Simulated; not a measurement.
# SrHgO2: the cost of one run

Program: an electronic-structure code. Level of theory: DFT PBE, scalar-relativistic, plane waves, PAW. These are calculated values, not measurements.

**1. The starting structure**

It takes space group R-3m (No. 166, trigonal). The conventional cell has a = 3.848 Å, b = 3.848 Å, c = 19.125 Å, α = 90.00°, β = 90.00°, γ = 120.00°. Sr (site symmetry -3m) has 6 O at 2.53 Å as nearest neighbours. Around Hg (site symmetry -3m) lie 2 O at 1.98 Å. O (site symmetry 3m) has 1 Hg at 1.98 Å and 3 Sr at 2.53 Å as nearest neighbours.

As a file:

```
Sr Hg O
1.0
     1.92403    1.11084    6.37516
    -1.92403    1.11084    6.37516
     0.00000   -2.22167    6.37516
Sr Hg O
1 1 2
Direct
  0.50000 0.50000 0.50000
  0.00000 0.00000 0.00000
  0.10368 0.10368 0.10368
  0.89632 0.89632 0.89632
```

The structure comes from the Materials Project (structure only).

**2. Quick check of gap, pressure and forces**

Contents of input.yaml:

```yaml
crystal:
  lattice:
    - [1.9240260904, 1.1108369812, 6.3751584282]
    - [-1.9240260904, 1.1108369812, 6.3751584282]
    - [0.0, -2.2216739625, 6.3751584282]
  atoms:
    - { symbol: Sr, position: [0.5, 0.5, 0.5] }
    - { symbol: Hg, position: [0.0, 0.0, 0.0] }
    - { symbol: O, position: [0.10367943, 0.10367943, 0.10367943] }
    - { symbol: O, position: [0.89632057, 0.89632057, 0.89632057] }
basis:
  ecutwfc: 420
kpoints:
  mp_grid: { grid: [6, 6, 6] }
hamiltonian:
  xc: pbe
scf:
  occupations: { method: gaussian, width: 0.1 }
output:
  forces: true
  stress: true
  eigenvalues: true
```

Q: Estimate wall time and peak memory on 1 thread of an Arm CPU, shared host.

About 2.9 s, with a peak of 0.36 GiB.
